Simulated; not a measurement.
4 guesses for Be3ZnTe4 and where they end

Level of theory: DFT PBE, scalar-relativistic, plane waves, PAW. All cells share a 420 eV cutoff and Γ-centred k meshes spaced at most about 0.3 Å⁻¹ (about 0.25 or finer for metals, 2π included). No spin polarisation in the final relaxations.

Each guess was relaxed in cell and atoms at zero pressure, within the symmetry of its start. All energies are static (0 K, no zero-point motion). Coordination counts Te atoms around Be and Zn (those within 1.25 times the shortest such distance or 1.15 times the sum of covalent radii). For orderings, «n of Z unlike» gives the unlike atoms among the Z nearest shared sites at the start, averaged over those sites.

| guess | made from | start group | V start (Å³/atom) | end group | V end (Å³/atom) | coordination at the end | gap on mesh (eV) | E over the lowest end (meV/atom) |
| --- | --- | --- | --- | --- | --- | --- | --- | --- |
| 1 | Be/Zn on rock salt sites, 6.0 of 12 unlike | I4/mmm | 21.8 | I4/mmm | 20.6 | Be 6, Zn 6 | 0 | 465 |
| 2 | Be/Zn on rock salt sites, 4.0 of 12 unlike | P4/mmm | 21.8 | P4/mmm | 20.6 | Be 6, Zn 6 | 0 | 463 |
| 3 | Be/Zn on zinc blende sites, 4.0 of 12 unlike | P-4m2 | 21.8 | P-4m2 | 24.3 | Be 4, Zn 4 | 1.96 | 0 |
| 4 | Be/Zn on zinc blende sites, 6.0 of 12 unlike | P-43m | 21.8 | ? | ? | ? | ? | ? |

Guess 4 as it starts:

Space group P-43m (No. 215). a = 5.590 Å, b = 5.590 Å, c = 5.590 Å, α = 90.00°, β = 90.00°, γ = 90.00°
```
atom  site  symmetry       x       y       z
  Be    3c     -42.m  0.5000  0.5000  0.0000
  Zn    1a      -43m  0.0000  0.0000  0.0000
  Te    4e       .3m  0.7500  0.7500  0.7500
```

**Question.** Fill in the missing row: what does this guess relax into, and where does it rank?

**Answer.** It ends in Be and Zn ordered on zinc blende sites, space group P-43m (No. 215), with a = 5.796 Å, 24.3 Å³/atom and a gap of 1.88 eV; its coordination is Be 4, Zn 4. It lies 3 meV/atom over the lowest end, above guess 3 and below guess 2. Counting Te atoms around Be and Zn, this end and the lowest (guess 3) both have Be 4, Zn 4.

```cif
data_structure
_symmetry_space_group_name_H-M 'P-43m'
_symmetry_Int_Tables_number 215
_cell_length_a 5.7956
_cell_length_b 5.7956
_cell_length_c 5.7956
_cell_angle_alpha 90.000
_cell_angle_beta 90.000
_cell_angle_gamma 90.000
_cell_volume 194.67
loop_
_atom_site_label
_atom_site_type_symbol
_atom_site_symmetry_multiplicity
_atom_site_Wyckoff_symbol
_atom_site_fract_x
_atom_site_fract_y
_atom_site_fract_z
_atom_site_occupancy
Be1 Be 3 c 0.50000 0.50000 0.00000 1
Zn1 Zn 1 a 0.00000 0.00000 0.00000 1
Te1 Te 4 e 0.73935 0.73935 0.73935 1
```

Energies over the elements count from the elements' standard structures at the same level, with no fitted energy shifts.

**Question.** Is the lowest end bound against the elements?

**Answer.** Yes: its formation energy is −0.370 eV/atom. Whether it is stable depends on the other phases of the system, which aren't compared here.

The k mesh leaves some 4 meV/atom of noise in the energy of each metallic cell. Spin–orbit coupling, which can matter for Te, is left out. Kohn–Sham gaps at this level usually fall short of measured ones. The missing spin–orbit coupling can work the other way here. The reference form of Te is held partly by dispersion forces, which this level lacks. Cells relaxed within their symmetry can be saddle points. A lower structure may well exist outside this small set. Some structure types and database cells were kept out of the candidates from the start, so a known form may be missing.

Cost: 4 of the runs behind this (PBE cell relaxation; inputs of 8 atoms) took 40 s to 2 min of wall time each, on one thread of Intel Xeon 6975P-C (Granite Rapids). Launch command: `dft run input.yaml --threads 1 --pin off --max-ram 2560MiB --backend cpu --events-out ev --progress --plain --runs-dir out`. The hosts were shared with other jobs. The program was a development build.
